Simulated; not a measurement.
System: ZnO (zinc blende type), 2 atoms in the cell.

```xyz
2
Lattice="0.0000 2.3100 2.3100 2.3100 0.0000 2.3100 2.3100 2.3100 0.0000" Properties=species:S:1:pos:R:3 pbc="T T T"
Zn    0.0000    0.0000    0.0000
O     1.1550    1.1550    1.1550
```

Code and potentials: all-electron LAPW. Settings: k-mesh 6×6×6 Γ-centred; Fermi–Dirac smearing of 0.02 eV; no spin polarisation.

One run gave:

```json
{"Pressure": "-6.00 GPa", "Gap on the mesh": "1.08 eV"}
```

Which level of theory was it?
A. PBE
B. r²SCAN

B. All runs:

```csv
level,pressure (GPa),gap (eV)
PBE,-0.25,0.65
r²SCAN,-6.00,1.08
```

This cubic structure is a model: it isn't the usual form of the substance at ambient conditions, and such phases are metastable or hypothetical. The k-mesh is modest, so these values aren't fully converged in k. Semilocal functionals give gaps that mostly lie well below measured ones.
